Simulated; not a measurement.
**Relaxing tantalum (dhcp)**

Level of theory: DFT, RPBE, plane waves (420 eV) with PAW, scalar-relativistic. The PAW files were generated under PBE, with cores re-solved for the functional.

k-point mesh 12×12×4, Fermi-Dirac smearing 0.1 eV, no spin polarisation. Cell and atoms relax.

Starting structure:

```
CELL_PARAMETERS angstrom
2.94513 0.00000 0.00000
-1.47256 2.55056 0.00000
0.00000 0.00000 9.61879
ATOMIC_POSITIONS crystal
Ta 0.00000 0.00000 0.00000
Ta 0.00000 0.00000 0.50000
Ta 0.33333 0.66667 0.25000
Ta 0.66667 0.33333 0.75000
```

**Question.** What cell does the relaxation end in?

**Answer.** P6_3/mmc with a = 2.960 Å, c = 10.082 Å (c/a = 3.406); 19.13 Å³ per atom against 18.06 at the start (5.9 %).

**Question.** How much energy does the relaxation gain?

**Answer.** 44.8 meV per atom.

Path of the relaxation (the plane waves are chosen anew near the end, which can shift the energy a little):

```
step  E − E(final) (meV/atom)  V (Å³/atom)  P (GPa)  max force (eV/Å)
   0                    44.77       18.063    11.78             0.000
   1                    32.06       20.142    -8.65             0.000
   2                     2.66       19.226    -0.95             0.000
   3                     1.30       19.108     0.17             0.000
   4                     0.66       19.128    -0.03             0.000
   5                     0.62       19.124     0.00             0.000
   6                     0.00       19.124     0.03             0.000
   7                     0.00       19.127     0.00             0.000
   8                     0.00       19.127     0.00             0.000
```

Run time: the RPBE relaxation behind this (4 atoms in its input) needed 19 s on 2 threads (processor not recorded). The program was a development build.
